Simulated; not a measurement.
How long does this run take?

```yaml
crystal:
  lattice:
    - [5.5769, 0.0, 0.0]
    - [0.0, 4.8986, 0.0]
    - [-2.8900489352, 0.0, 4.8229406928]
  atoms:
    - { symbol: W, position: [0.2304166797, 0.9933542116, 0.0144177776], spin: 2.0 }
    - { symbol: W, position: [0.7695833203, 0.4933542116, 0.4855822224], spin: 2.0 }
    - { symbol: W, position: [0.7695833203, 0.0066457884, 0.9855822224], spin: 2.0 }
    - { symbol: W, position: [0.2304166797, 0.5066457884, 0.5144177776], spin: 2.0 }
    - { symbol: O, position: [0.1134801971, 0.2199921289, 0.2350891357] }
    - { symbol: O, position: [0.8865198029, 0.7199921289, 0.2649108643] }
    - { symbol: O, position: [0.8865198029, 0.7800078711, 0.7649108643] }
    - { symbol: O, position: [0.1134801971, 0.2800078711, 0.7350891357] }
    - { symbol: O, position: [0.3906271901, 0.6983192212, 0.2974874181] }
    - { symbol: O, position: [0.6093728099, 0.1983192212, 0.2025125819] }
    - { symbol: O, position: [0.6093728099, 0.3016807788, 0.7025125819] }
    - { symbol: O, position: [0.3906271901, 0.8016807788, 0.7974874181] }
magnetization:
  spin_polarized: true
kpoints:
  mp_grid: { grid: [8, 8, 8] }
scf:
  occupations: { method: fermi_dirac, width: 0.05 }
hamiltonian:
  xc: pbe
  pseudopotentials: { kind: paw }
output:
  forces: true
  stress: true
  populations: true
  efg: { quadrupole_moments_barn: { O: -0.02558 }, contact_densities: true }
relax:
  f_tol: 0.02
  max_steps: 60
```

```sh
dft run input.yaml --threads 4 --pin off --max-ram 8192MiB --backend cpu --events-out ev --progress --plain --runs-dir out
```

It runs on 4 threads of Arm Neoverse V2 (aarch64; 8 cores open to the job, memory cap 8.0 GiB, no GPU), a shared host with a load of 0.4 a core.

(1) Estimate the wall time and the peak memory.

Answers

(1) About 2.7 min of wall time (11 min of CPU time) and 2.5 GiB. The run holds 104 valence electrons in 68 bands, about 2571 plane waves a k-point and 170 irreducible k-points, and took 32 SCF iterations, over 4 ionic steps. Times on a shared host vary by tens of per cent.
